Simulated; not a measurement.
An input:

```yaml
crystal:
  lattice:
    - [0.0, 2.940601643, 2.940601643]
    - [2.940601643, 0.0, 2.940601643]
    - [2.940601643, 2.940601643, 0.0]
  atoms:
    - { symbol: Ga, position: [0.125, 0.125, 0.125] }
    - { symbol: Ga, position: [0.875, 0.875, 0.875] }
hamiltonian:
  xc: pbe
  pseudopotentials:
    kind: paw_fr
    paw:
      Ga: "pseudopotentials/Ga.paw"
basis:
  ecutwfc: 420
  fft_grid_basis: typed
kpoints:
  mp_grid: { grid: [9, 9, 9], shift: [0, 0, 0] }
magnetization:
  noncollinear: true
  spin_orbit: true
scf:
  occupations: { method: fermi_dirac, width: 0.1 }
```

and its output:

```
Engine: dft, x86_64-unknown-linux-gnu
Pseudopotentials: kind: paw_fr
Pseudopotential: Ga, paw_fr, valence charge 13, recommended cutoff 420 eV (normal) 
Functional definition: PBE
  parameter kappa = 0.804
  parameter beta = 0.06672455060314922
  exchange = pbe_x(kappa = kappa, mu = beta*pi^2/3)
  correlation = pbe_c(beta = beta)
non-collinear run that drives no moment, with spin-orbit: no starting moment large enough to seed its density (crystal.atoms[].spin), no starting occupations that ask for one, no magnetisation constraint and no magnetic field, so the semilocal B_xc is pinned to zero
Crystal: 2 atoms, lattice volume = 50.856 Å³
Basis set: ecut = 420 eV, 965 PW (Γ)
Bands: 34, of which v1, the nominal top of the filled ones, is band 26 counted from 1 (25 counted from 0)
Symmetry: 48 space group operations + 48 with time reversal
Magnetic group: BNS 227.129 (UNI 1631), of the structure as read, at distance tolerance 3.7e-5 Å
k-points: 35 of 729
Projection manifold: j_resolved (fully-relativistic pseudo-atomic orbitals)
Non-local potential: Ga, projectors of the file, l = 0: 2, l = 1: 4, l = 2: 6, l = 3: 2
PAW form: soft (Blöchl's): semilocal exchange-correlation on the pseudo side does not see the compensation charge
PAW one-centre angular grid: Ga, 590 points (default); XC on 64 Gauss nodes
Initial density: superposition of atomic densities (chi_scale 0.1, normalization cell)
Initial wavefunctions: pseudopotential atomic-orbital guess
Functional: x = pbe(κ = 0.804, μ = 0.2195149727645171), c = pbe(β = 0.06672455060314922)
SCF iter   1: F=—  HF=-7565.673948 eV  |F-HF|=—  |Δ(HF+E_count)|=         —  Δρ=1.95e-2  dr2=1.38e-1  dr2_m=0.00e0 (ungated)  ethr=3.10e-3  |M|=0.00e0 ∫|m|=0.00e0 μB  |m|>n=0.0e0 m-floor=0.0e0 τ_xc=0.0e0  β_m=0.30  ⟨swp⟩=6.3  Hψ=2751  notcnv=0  defer=24
spin=Noncollinear: Kerker preconditioning applied to the charge; magnetization (m_x, m_y, m_z) channels mix plain (no charge-response kernel on spin).
SCF iter   2: F=—  HF=-7565.656702 eV  |F-HF|=—  |Δ(HF+E_count)|=   1.72e-2  Δρ=1.51e-2  dr2=7.83e-2  dr2_m=0.00e0 (ungated)  ethr=5.32e-4  |M|=0.00e0 ∫|m|=0.00e0 μB  |m|>n=0.0e0 m-floor=0.0e0 τ_xc=0.0e0  β_m=0.60  ⟨swp⟩=2.0  Hψ=805  notcnv=0  defer=66
SCF iter   3: F=—  HF=-7565.657858 eV  |F-HF|=—  |Δ(HF+E_count)|=   1.16e-3  Δρ=4.77e-3  dr2=9.35e-3  dr2_m=0.00e0 (ungated)  ethr=3.01e-4  |M|=0.00e0 ∫|m|=0.00e0 μB  |m|>n=0.0e0 m-floor=0.0e0 τ_xc=0.0e0  β_m=0.62  ⟨swp⟩=2.0  Hψ=631  notcnv=0  defer=66
SCF iter   4: F=—  HF=-7565.659410 eV  |F-HF|=—  |Δ(HF+E_count)|=   1.55e-3  Δρ=1.28e-3  dr2=1.29e-3  dr2_m=0.00e0 (ungated)  ethr=3.60e-5  |M|=0.00e0 ∫|m|=0.00e0 μB  |m|>n=0.0e0 m-floor=0.0e0 τ_xc=0.0e0  β_m=0.81  ⟨swp⟩=2.0  Hψ=918  notcnv=0  defer=68
SCF iter   5: F=—  HF=-7565.659745 eV  |F-HF|=—  |Δ(HF+E_count)|=   3.35e-4  Δρ=4.27e-4  dr2=1.36e-4  dr2_m=0.00e0 (ungated)  ethr=4.98e-6  |M|=0.00e0 ∫|m|=0.00e0 μB  |m|>n=0.0e0 m-floor=0.0e0 τ_xc=0.0e0  β_m=0.90  ⟨swp⟩=2.0  Hψ=662  notcnv=0  defer=68
SCF iter   6: F=—  HF=-7565.659815 eV  |F-HF|=—  |Δ(HF+E_count)|=   7.03e-5  Δρ=1.69e-4  dr2=3.17e-5  dr2_m=0.00e0 (ungated)  ethr=5.21e-7  |M|=0.00e0 ∫|m|=0.00e0 μB  |m|>n=0.0e0 m-floor=0.0e0 τ_xc=0.0e0  β_m=0.95  ⟨swp⟩=2.0  Hψ=1003  notcnv=0  defer=68
SCF iter   7: F=—  HF=-7565.659825 eV  |F-HF|=—  |Δ(HF+E_count)|=   9.91e-6  Δρ=4.05e-5  dr2=5.64e-7  dr2_m=0.00e0 (ungated)  ethr=1.22e-7  |M|=0.00e0 ∫|m|=0.00e0 μB  |m|>n=0.0e0 m-floor=0.0e0 τ_xc=0.0e0  β_m=0.98  ⟨swp⟩=2.0  Hψ=1013  notcnv=0  defer=68
SCF iter   8: F=-7565.659826 eV  HF=-7565.659826 eV  |F-HF|=1.81e-9  |Δ(HF+E_count)|=   3.58e-7  Δρ=1.16e-5  dr2=3.29e-8  dr2_m=0.00e0 (ungated)  ethr=3.85e-10  |M|=0.00e0 ∫|m|=0.00e0 μB  |m|>n=0.0e0 m-floor=0.0e0 τ_xc=0.0e0  ⟨swp⟩=3.0  Hψ=1628  notcnv=0
SCF 1 converged in 8 iterations: F = -7565.659826 eV  dr2 = 3.29e-8
SCF converged after 8 iterations
Magnetization: |M| = 0.0000 μB,  M = (+0.0000, +0.0000, +0.0000) μB
Absolute magnetization: 0.0000 μB (∫|m|)
  site 0: m = (+0.0000, +0.0000, +0.0000) μB, |m| = 0.0000 μB  (R = 1.05 Å)
  site 1: m = (+0.0000, +0.0000, +0.0000) μB, |m| = 0.0000 μB  (R = 1.05 Å)
Free energy (F): -7565.659826 eV
Harris-Foulkes:  -7565.659826 eV  (|F-HF|=1.81e-9)
Internal energy: -7565.612343 eV  (E = F + TS)
E sigma→0 (E₀):  -7565.636084 eV
Entropy (-TS):   -0.047483 eV (-23.741 meV/atom)
Fermi energy:    5.683429 eV
--- Per-component energies (eV) ---
  E_band       = -166.514781
  E_kinetic    = 228.757235
  E_local      = -4287.037450  (includes V_loc(G=0)·N_el)
  E_nonlocal   = 843.506732
  E_hartree    = 1986.569779
  E_xc         = -137.881259
  E_vxc        = -115.078767  (∫ρ·V_xc dr)
  E_paw        = -3970.563420  (= ΣΔE_a)
  E_vpaw       = -809.788796  (= ΣTr[D̂ρ^β])
  E_aug_tail   = -0.000203  (compensation charges beyond the density's cutoff)
  E_ewald      = -2228.963757
  E_smearing   = -0.047483  (= −TS)
  E_closure    = 0.000000  (closes the sum)
  Σ components = -7565.659826   (vs F -7565.659826, Δ=0.00e0)
```

Run time: the run behind this (2 atoms in its input) needed 10 s of wall time on one thread (processor not recorded). The program was a development build.
